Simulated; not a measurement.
How far is this Ga5BSb6 from the hull?

Computed with an electronic-structure code, DFT PBE, scalar-relativistic, plane waves, PAW. All cells share a 420 eV cutoff and Γ-centred k meshes spaced at most about 0.3 Å⁻¹ (about 0.25 or finer for metals, 2π included). No spin polarisation.

Formation energies are uncorrected and refer to the elements' standard structures at the same level.

Temperature and zero-point effects are left out. Spin–orbit coupling, which can matter for Sb, is left out.

The competitors are the elements and 3 reference phases of this chemical system (from databases or known types: Ga3Sb, GaSb, GaSb3), relaxed at the same level; other known phases may be missing.

The candidate was reached from: Ga and B ordered on wurtzite sites.

```
CELL_PARAMETERS angstrom
4.26978 0.00000 0.00000
-2.13489 3.69774 0.00000
0.00000 0.00000 21.22986
ATOMIC_POSITIONS crystal
Ga 0.00000 0.00000 0.17200
Ga 0.00000 0.00000 0.82868
Ga 0.66667 0.33333 0.00035
Ga 0.66667 0.33333 0.34356
Ga 0.66667 0.33333 0.65723
B 0.00000 0.00000 0.50225
Sb 0.00000 0.00000 0.29836
Sb 0.00000 0.00000 0.61158
Sb 0.00000 0.00000 0.95517
Sb 0.66667 0.33333 0.12677
Sb 0.66667 0.33333 0.47038
Sb 0.66667 0.33333 0.78349
```

The lowest competing mixture at this composition:

```json
{"phase": "B", "space group": "-", "source": "element", "share of atoms": "0.0833", "ΔE_f (eV/atom)": "0.000"}
{"phase": "Sb", "space group": "-", "source": "element", "share of atoms": "0.0833", "ΔE_f (eV/atom)": "-0.0015"}
{"phase": "GaSb", "space group": "F-43m (No. 216)", "source": "COD", "share of atoms": "0.8333", "ΔE_f (eV/atom)": "-0.166"}
```

The lowest database cell of Sb (-0.0015) lies slightly below the reference, hence the non-zero entry.

Q: What are the hull's energy here, the candidate's formation energy and its margin?

A: The hull lies at -0.138 eV/atom, the weighted sum of the last column. The candidate has 0.027 eV/atom, which is 165 meV/atom above it (166 meV/atom from unrounded values). The candidate matches no cell in the subsets of the Crystallography Open Database and the Materials Project at hand. It is metastable at best. Whether it is a true minimum wasn't tested by phonons.
